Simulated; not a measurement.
## From LDA to G0W0: InGa3P4 (quasi-random alloy, started on the GaP lattice) (P1)

How far does one-shot GW move the LDA gap of InGa3P4 (quasi-random alloy, started on the GaP lattice) (P1)?

Calculated with an electronic-structure code; LDA, then G0W0 on it, plane waves, PAW.

### 1. The structure

The cell holds 32 atoms: 4 In, 12 Ga and 16 P. Cell: a = 9.523 Å, b = 9.517 Å, c = 9.526 Å, α = 109.5°, β = 109.5°, γ = 109.5°. It derives from GaP.

The structure was relaxed with LDA. The runs that relaxed it are not among those shown. The default PAW set here is soft_2. Its files were made with PBE.

### 2. The LDA band structure

Levels along a band path and on the mesh show where this functional puts the band edges.

This step: DFT, LDA, plane waves, PAW.

Contents of input.yaml:

```yaml
crystal:
  lattice:
    - [-5.4989512258, 5.4978496501, -5.497210026]
    - [5.4935713785, 5.4927031726, 5.4974433958]
    - [5.501156881, -5.4980830199, -5.499649051]
  atoms:
    - { symbol: In, position: [0.0019455471, 0.0010466254, 0.003578631] }
    - { symbol: Ga, position: [0.2507487198, 0.5020930122, 0.2534092236] }
    - { symbol: In, position: [0.493890456, -0.0056853245, 0.4965840549] }
    - { symbol: In, position: [0.7480790816, 0.502157747, 0.7507311251] }
    - { symbol: Ga, position: [0.7481986708, 0.2526738037, 0.0104105937] }
    - { symbol: Ga, position: [-0.0016963278, 0.7480770981, 0.254647812] }
    - { symbol: Ga, position: [0.2479029264, 0.2519149273, 0.4996794271] }
    - { symbol: Ga, position: [0.4941550815, 0.7480833008, 0.7496998741] }
    - { symbol: Ga, position: [0.5018644653, 0.5015072646, 0.0037858935] }
    - { symbol: Ga, position: [0.7483314267, -0.0025978678, 0.2462038801] }
    - { symbol: Ga, position: [0.0025758299, 0.5025341734, 0.4967718416] }
    - { symbol: Ga, position: [0.2532098929, -0.0016672968, 0.7504801692] }
    - { symbol: Ga, position: [0.2568668173, 0.7521933992, -0.0003430221] }
    - { symbol: Ga, position: [0.5016312182, 0.2519442223, 0.2456487366] }
    - { symbol: Ga, position: [0.7470586592, 0.7431295403, 0.4904895599] }
    - { symbol: In, position: [0.0062893271, 0.251644091, 0.7503202556] }
    - { symbol: P, position: [-0.0017308374, 0.2635339621, 0.0134278282] }
    - { symbol: P, position: [0.2333612526, 0.7351288435, 0.2334431759] }
    - { symbol: P, position: [0.4853294545, 0.2482120447, 0.4831380856] }
    - { symbol: P, position: [0.7353823231, 0.7533435924, 0.7350975434] }
    - { symbol: P, position: [0.7493606912, 0.5010237188, 0.0144394876] }
    - { symbol: P, position: [-0.000700144, -0.0019965854, 0.2632392118] }
    - { symbol: P, position: [0.249056584, 0.5010983673, 0.499814175] }
    - { symbol: P, position: [0.5027572883, 0.001120332, 0.7641606692] }
    - { symbol: P, position: [0.502576609, 0.7477600312, -0.0004413212] }
    - { symbol: P, position: [0.7521680945, 0.2509477108, 0.256843695] }
    - { symbol: P, position: [0.0022521813, 0.7505775797, 0.5027373685] }
    - { symbol: P, position: [0.2685054201, 0.2506350759, 0.7521252473] }
    - { symbol: P, position: [0.2630613036, 0.0008523555, -0.0001740502] }
    - { symbol: P, position: [0.4954435286, 0.4973499763, 0.2461316096] }
    - { symbol: P, position: [0.7488661191, -0.0132329678, 0.4860968863] }
    - { symbol: P, position: [0.0132583397, 0.5145972471, 0.7478223322] }
kpoints:
  mp_grid: { grid: [4, 4, 4] }
  band_path:
    path:
      - [[0.0, 0.0, 0.0], [0.5, 0.0, 0.0]]
      - [[0.0, 0.5, 0.0], [0.0, 0.0, 0.0], [0.0, 0.0, 0.5]]
      - [[0.5, 0.5, 0.5], [0.0, 0.0, 0.0]]
    npoints: 10
hamiltonian:
  xc: lda
scf:
  occupations: { method: fermi_dirac, width: 0.02 }
  n_extra_bands: 14
output:
  eigenvalues: true
  write_density: true
  write_potential: true
  elf: true
  volumetric_format: npy
```

Command:

```
dft run input.yaml --threads 3 --pin off --max-ram 92160MiB --backend cuda --events-out ev --progress --plain --runs-dir out --devices 1 --max-vram 13GiB  # rebuilt from the run's record
```

Numbers of over 12 decimals in the logs are rounded to 6 here.

Output:

```text
scf.n_extra_bands = 14 over 144 filled bands (N_el = 288.0): the run solves 158 bands
GPUs: using 1 of 1 available (devices: 1).
Engine: dft, x86_64-unknown-linux-gnu
Pseudopotentials: kind: paw
Pseudopotential: In, paw, valence charge 13, recommended cutoff 420 eV (normal), In.paw
Pseudopotential: Ga, paw, valence charge 13, recommended cutoff 420 eV (normal), Ga.paw
Pseudopotential: P, paw, valence charge 5, recommended cutoff 420 eV (normal), P.paw
Functional definition: SPW92
  exchange = slater_x
  correlation = pw_c
device memory: the entry about to start is reckoned to put 10.1 GiB on a device that reports 16.4 GiB free (of which the cap on the GPU budget leaves the run 13.0 GiB)
GPU FFT provider: cuFFT
GPU libraries: cuBLAS 13.8.2, cuFFT 12.4.0, cuSOLVER 12.3.4
Crystal: 32 atoms, lattice volume = 664.420 Å³
Basis set: ecut = 420 eV, 12887 PW (Γ)
Bands: 158, of which v1, the nominal top of the filled ones, is band 144 counted from 1 (143 counted from 0)
Symmetry: 1 space group operations
Space group: P1 (ITA 1), of the structure as read, at distance tolerance 8.7e-5 Å
k-points: 36 of 64 (time reversal used)
Non-local potential: In, projectors of the file, l = 0: 2, l = 1: 2, l = 2: 2, l = 3: 2
Non-local potential: Ga, projectors of the file, l = 0: 2, l = 1: 2, l = 2: 3, l = 3: 1
Non-local potential: P, projectors of the file, l = 0: 2, l = 1: 2, l = 2: 2
PAW form: soft (Blöchl's): semilocal exchange-correlation on the pseudo side does not see the compensation charge
PAW frozen core: In, regenerated for the run's functional, and the local potential with it (the file was generated under x = pbe(κ = 0.804, μ = 0.219515), c = pbe(β = 0.066725))
PAW frozen core: Ga, regenerated for the run's functional, and the local potential with it (the file was generated under x = pbe(κ = 0.804, μ = 0.219515), c = pbe(β = 0.066725))
PAW frozen core: P, regenerated for the run's functional, and the local potential with it (the file was generated under x = pbe(κ = 0.804, μ = 0.219515), c = pbe(β = 0.066725))
PAW one-centre angular grid: In, 590 points (default); XC on 64 Gauss nodes
PAW one-centre angular grid: Ga, 590 points (default); XC on 64 Gauss nodes
PAW one-centre angular grid: P, 110 points (default); XC on 64 Gauss nodes
Initial density: superposition of atomic densities (neutral atoms: chi_scale 0, normalization atom), corrected by the library's trained network
Initial wavefunctions: pseudopotential atomic-orbital guess
GPU buffer pool allocated for 262144 grid points (all kernels)
GPU transforms: local potential and band sums: pruned to the plane-wave sphere, on 64×64×64
Functional: x = slater, c = lda
SCF iter   1: F=—  HF=-77939.066021 eV  |F-HF|=—  |Δ(HF+E_count)|=         —  Δρ=7.22e-3  dr2=3.09e-1  ethr=1.77e-3  ⟨swp⟩=8.5  Hψ=24400  notcnv=0
preconditioner: auto → Resta (q_TF=auto, 2.373 Å⁻¹)  ε∞=4.6  [insulator: Δε(μ)=1.254 eV  Ē_g=12.885 eV  σ=0.020 eV  W_gap=1.00  n_scr=140 (ndim 8)  ℏωp=24.4 eV  f_vac=0.009  D(μ)=0.00/eV (n_scr^D=0)  ε∞_Penn≈4.6]
SCF iter   2: F=—  HF=-77938.983160 eV  |F-HF|=—  |Δ(HF+E_count)|=   8.29e-2  Δρ=3.44e-3  dr2=7.24e-2  ethr=1.07e-4  ⟨swp⟩=2.1  Hψ=8378  notcnv=0  defer=311
SCF iter   3: F=—  HF=-77938.964509 eV  |F-HF|=—  |Δ(HF+E_count)|=   1.87e-2  Δρ=5.91e-4  dr2=1.98e-3  ethr=2.51e-5  ⟨swp⟩=2.4  Hψ=7910  notcnv=0  defer=311
SCF iter   4: F=—  HF=-77938.965084 eV  |F-HF|=—  |Δ(HF+E_count)|=   5.75e-4  Δρ=3.09e-4  dr2=6.30e-4  ethr=6.88e-7  ⟨swp⟩=3.0  Hψ=11429  notcnv=0  defer=311
SCF iter   5: F=—  HF=-77938.963293 eV  |F-HF|=—  |Δ(HF+E_count)|=   1.79e-3  Δρ=7.37e-5  dr2=5.56e-5  ethr=2.19e-7  ⟨swp⟩=2.0  Hψ=10559  notcnv=0  defer=311
SCF iter   6: F=—  HF=-77938.964097 eV  |F-HF|=—  |Δ(HF+E_count)|=   8.04e-4  Δρ=3.06e-5  dr2=5.95e-6  ethr=1.93e-8  ⟨swp⟩=3.0  Hψ=12723  notcnv=0  defer=311
SCF iter   7: F=—  HF=-77938.964096 eV  |F-HF|=—  |Δ(HF+E_count)|=   8.55e-7  Δρ=5.49e-6  dr2=2.07e-7  ethr=2.07e-9  ⟨swp⟩=3.1  Hψ=11086  notcnv=0  defer=311
SCF iter   8: F=-77938.964096 eV  HF=-77938.964096 eV  |F-HF|=1.20e-8  |Δ(HF+E_count)|=   5.30e-8  Δρ=1.71e-6  dr2=2.48e-8  ethr=3.47e-11  ⟨swp⟩=10.5  Hψ=18365  notcnv=0
SCF 1 converged in 8 iterations: F = -77938.964096 eV  dr2 = 2.48e-8
  greatest PAW one-centre occupation: 0.994 electrons in one spin orbital (limit 2), on the Ga atom at site 1 (counted from 0), in its partial waves of l = 2
device memory: the entry about to start is reckoned to put 7.1 GiB on a device that reports 18.9 GiB free (of which the cap on the GPU budget leaves the run 13.0 GiB)
NSCF: frozen V_eff on 43 k-points
SCF converged after 8 iterations
Free energy (F): -77938.964096 eV
Harris-Foulkes:  -77938.964096 eV  (|F-HF|=1.20e-8)
Internal energy: -77938.964096 eV  (E = F + TS)
E sigma→0 (E₀):  -77938.964096 eV
Fermi energy:    7.936629 eV
--- Per-component energies (eV) ---
  E_band       = -900.809323
  E_kinetic    = 3512.126072
  E_local      = -31881.186926  (includes V_loc(G=0)·N_el)
  E_nonlocal   = 7168.416527
  E_hartree    = 14354.682247
  E_xc         = -2666.028712
  E_vxc        = -2091.308844  (∫ρ·V_xc dr)
  E_paw        = -47660.330926  (= ΣΔE_a)
  E_vpaw       = -6318.216447  (= ΣTr[D̂ρ^β])
  E_aug_tail   = -0.001297  (compensation charges beyond the density's cutoff)
  E_ewald      = -20790.398609
  E_core_change = 23.757528  (= ΣΔE_core)
  E_smearing   = -0.000000  (= −TS)
  E_closure    = -0.000000  (closes the sum)
  Σ components = -77938.964096   (vs F -77938.964096, Δ=0.00e0)
--- Band table (eV; the first three rows and the last of 36) ---
  k-point 0: bands = [... 140 lower, 6.2507, 7.2292, 7.2451, 7.2771, 8.6405, 8.6647, 8.6835, 8.7027, ... 10 higher]
  k-point 1: bands = [... 140 lower, 6.2277, 6.5766, 6.8886, 7.1906, 8.9075, 8.9612, 8.9991, 9.3262, ... 10 higher]
  k-point 2: bands = [... 140 lower, 5.9786, 6.1025, 6.8875, 7.0474, 9.1203, 9.4210, 9.6844, 9.7495, ... 10 higher]
  k-point 35: bands = [... 140 lower, 6.2159, 6.2251, 6.2723, 6.3858, 8.5910, 8.6460, 8.7414, 8.8431, ... 10 higher]
```

Elapsed: 23 s, on 1 × NVIDIA H100 80GB HBM3 (shared by 6 runs) with 3 threads of AMD EPYC 7R13 (Zen 3), shared host; peak memory 2.2 GiB.

In the SCF lines HF is the Harris–Foulkes energy and dr2 the Hartree energy of the density residual, in eV; the loop may stop once dr2 is under the threshold and the program's other checks hold. Hψ counts applications of the Hamiltonian.

This step gave:

- filled bands: 144
- gap: 1.314 eV
- valence top at: Γ
- conduction bottom at: R
- least direct gap: 1.363 eV

Over mesh and path the gap is 1.314 eV, in a supercell, where edges may be folded.

Electronic bands along the path, in eV, zero at the top of the highest nominally filled band:

```tsv
point	band 141	band 142	band 143	band 144	band 145	band 146	band 147	band 148
Γ	-1.03	-0.05	-0.03	0.00	1.36	1.39	1.41	1.43
halfway	-1.03	-0.70	-0.40	-0.09	1.63	1.68	1.73	2.06
X	-1.28	-1.13	-0.37	-0.25	1.87	2.09	2.31	2.46
jump to Y	-1.29	-1.02	-0.37	-0.25	1.86	2.07	2.33	2.38
halfway	-0.96	-0.70	-0.42	-0.09	1.61	1.71	1.74	2.05
Γ	-1.03	-0.05	-0.03	0.00	1.36	1.39	1.41	1.43
halfway	-1.05	-0.70	-0.39	-0.09	1.63	1.68	1.72	2.05
Z	-1.30	-1.17	-0.39	-0.23	1.84	2.14	2.41	2.47
jump to R	-1.06	-1.05	-1.00	-0.89	1.31	1.37	1.46	1.57
halfway	-0.69	-0.63	-0.57	-0.48	1.75	1.81	1.88	1.97
Γ	-1.03	-0.05	-0.03	0.00	1.36	1.39	1.41	1.43
```

ELF in the ac plane at fractional y = 0.001, with atoms of In and Ga and P within 0.2 Å of it. It is the smooth field of the valence electrons, not physical close to the nuclei.

Ten even steps from '0' (0.00) to '9' (0.89), each cell a mean:
```
012597115862000000000012210
223688899741123332100012222
223579987422467775200012222
111355433346877886200011222
000232101369821586200000000
000221110389500575100000000
001221002489526874000000000
001222223588999852001122100
001222222357875322234565410
000122111134322223577888620
000000000122210124885588620
000000000122000126950067520
000000000222000238920277300
334310001222222258878985201
777631001222222247899863235
788741000122221125654333588
037741000001000013321124894
027630000000000012201025981
488520000000000022200137973
997310012221000122222247889
543223456653100122222235687
222247778874100012221112332
002269734875100000000001221
002399201774100000000012220
```
Columns run along a (9.5 Å), rows up along c (9.5 Å). Atoms in or near the plane, at fractional coordinates: In at (0.00, 0.00), In at (0.49, 0.50), Ga at (0.75, 0.25), Ga at (0.25, 0.75), P at (0.00, 0.26), P at (0.50, 0.76), P at (0.26, 0.00), P at (0.75, 0.49).

Valence density in the ac plane at fractional y = 0.001, with atoms of In and Ga and P within 0.2 Å of it. It is the smooth field of the valence electrons, not physical close to the nuclei.

Ten steps, logarithmic in the rise over the least value, from '_' (0 e/Å³) to '@' (35 e/Å³), each cell a mean:
```
**++::..::::....::..____________________________::==**
--::......::::::::..____________________________..--==
..______....::::....________......______________......
__________..::::::..........::::..____________________
__________::==**++::..::::....::....__________________
________..==@@@@**::::::::____::..____________________
________..++%%##==....::::..::::..____________________
________..::--::........::::::..______________________
__________....________..........______________________
______________________....::--::..____..........______
______________________..--++++==::....::::::::..______
____________________..--**####++::..::::__..::..______
____________________..==**##**--....::......::..______
____________________..::====--......::::::::..________
......________________........____....::::....________
::::....____________________________....::::..........
....::..____________________________..--++++--....::::
__......____________________________::##@@%%--::::::..
::::..____________________________..--##%%**::..::::..
::....____________________________..::----::......::::
......______________________________......______......
----::..__............____________________________..::
**++--......::..::::..__________________________..::==
##**==::::::..__..::..__________________________..==**
```
Columns run along a (9.5 Å), rows up along c (9.5 Å). Atoms in or near the plane, at fractional coordinates: In at (0.00, 0.00), In at (0.49, 0.50), Ga at (0.75, 0.25), Ga at (0.25, 0.75), P at (0.00, 0.26), P at (0.50, 0.76), P at (0.26, 0.00), P at (0.75, 0.49).

[end of part 1 of 2]

[Paths, hosts, dates, memory and timing lines, banners, echoed tables and standing remarks are left out of the program output.]

[Logs are printed without paths, hosts, clocks, repeated set-up lines and the standing remarks that a program may print on its own settings, such as how far it seeks lower states.]

[Runs of the session that timed out or met a known fault of the program may be left out.]

[Cells called generated may have been cut or substituted from an entry of the Crystallography Open Database or the Materials Project.]

[Hosts, paths, dates, database ids (printed as entryN), source tags and the programs' standing remarks are cut or masked in the printed files.]

[Where an RPA ε∞ is given, it is that of the G0W0 mesh and is not shown converged in it. Names of k-points follow the symmetry that the program found, which can be lower than the space group named. Band edges on a path are those of the sampled points; other points can move an edge, and change direct to indirect where valleys lie close.]

[Hybrid gaps are those of their k-mesh and are not shown converged in it.]
